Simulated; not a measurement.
This log comes from an electronic-structure code, run on PbO (CsCl type). The starting cell comes from a relaxation with r2SCAN.

The cell given to it:
```cif
data_structure
_symmetry_space_group_name_H-M 'P 1'
_symmetry_Int_Tables_number 1
_cell_length_a 3.1794
_cell_length_b 3.1794
_cell_length_c 3.1794
_cell_angle_alpha 90.000
_cell_angle_beta 90.000
_cell_angle_gamma 90.000
_cell_volume 32.14
loop_
_atom_site_label
_atom_site_type_symbol
_atom_site_fract_x
_atom_site_fract_y
_atom_site_fract_z
_atom_site_occupancy
Pb1 Pb 0.00000 0.00000 0.00000 1
O1 O 0.50000 0.50000 0.50000 1
```

Abridged output:
```
Pseudopotential: Pb, paw, valence charge 14, recommended cutoff 420 eV (normal)
Pseudopotential: O, paw, valence charge 6, recommended cutoff 420 eV (normal)
Functional definition: HSE06
Crystal: 2 atoms, lattice volume = 32.138 Å³
Basis set: ecut = 420 eV, 619 PW (Γ)
Bands: 14, of which v1, the nominal top of the filled ones, is band 10 counted from 1 (9 counted from 0)
Symmetry: 48 space group operations
Space group: Pm-3m (ITA 221)
k-points: 20 of 216
Exchange kernel: α = 0.2500, screened, ω = 0.2079 Å⁻¹, Wigner–Seitz truncation, v(0) = 1044.3134 eV·Å³, q-mesh 6×6×6
preconditioner: auto → none  [insulator: Δε(μ)=0.185 eV  σ=0.020 eV  ℏωp=29.3 eV]
relax step 1: F+E_penalty+E_count = -12475.54861287 eV  P = -0.881 GPa  Ω = 32.138 Å³
relax step 2: F+E_penalty+E_count = -12475.54809848 eV  P = +1.764 GPa  Ω = 31.391 Å³  (rejected)
relax step 3: F+E_penalty+E_count = -12475.54980675 eV  P = -0.023 GPa  Ω = 31.885 Å³
relax step 4: F+E_penalty+E_count = -12475.54927026 eV  P = -0.053 GPa  Ω = 31.885 Å³  (SCF on a basis re-selected at this cell)
relax step 5: F+E_penalty+E_count = -12475.54930170 eV  P = -0.001 GPa  Ω = 31.870 Å³
relax step 6: F+E_penalty+E_count = -12475.54930170 eV  P = -0.002 GPa  Ω = 31.870 Å³  (SCF on a basis re-selected at this cell)
Free energy (F): -12475.549302 eV
Fermi energy:    11.334999 eV
--- Per-component energies (eV) ---
  E_band       = -26.101951
  E_kinetic    = 461.011143
  E_local      = -1091.628743
  E_nonlocal   = 396.989243
  E_hartree    = 418.722166
  E_xc         = -235.779817
  E_vxc        = -181.696361
  E_exx        = -50.164193
  E_paw        = -10574.251995
  E_vpaw       = -347.895547
  E_ewald      = -1800.753714
  E_core_change = 0.304252
  E_smearing   = -0.000004
--- Stress (GPa, compression-positive) ---
       -0.002013       0.000000       0.000000
        0.000000      -0.002013       0.000000
        0.000000       0.000000      -0.002013
  P = ⅓ Tr σ = -0.0020 GPa (-0.020 kbar)
--- Relaxed structure (4 steps of the walk, 3 accepted, 2 SCFs on fresh bases) ---
  F+E_penalty+E_count = -12475.54930170 eV
  cell:  # Å, volume = 31.8703 Å³
    - [3.170507, 0.000000, 0.000000]
    - [0.000000, 3.170507, 0.000000]
    - [0.000000, 0.000000, 3.170507]
  atoms:
    - { symbol: Pb, position: [0.000000, 0.000000, 0.000000] }
    - { symbol: O, position: [0.500000, 0.500000, 0.500000] }
```

**Question.** What input produced it? Give the YAML.

**Answer.**
```yaml
crystal:
  # lattice and atoms as above
kpoints:
  mp_grid: { grid: [6, 6, 6] }
hamiltonian:
  xc: hse06
scf:
  occupations: { method: fermi_dirac, width: 0.02 }
relax:
  f_tol: 0.005
  cell: {}
```
The relax steps with a changing cell volume need the relax block with cell. The term E_exx shows exact exchange. This is the file that was run; thresholds and some counts can't be read off the log exactly.

Run as `dft run input.yaml --threads 2 --pin off --max-ram 2211MiB --backend cpu --events-out ev --progress --plain --runs-dir out`. It took 2.5 min on 2 threads of Arm Neoverse N1, on a shared host; peak host memory 1.2 GiB.

No spin polarisation and no zero-point or thermal motion; the cell was built from a prototype and may be hypothetical.
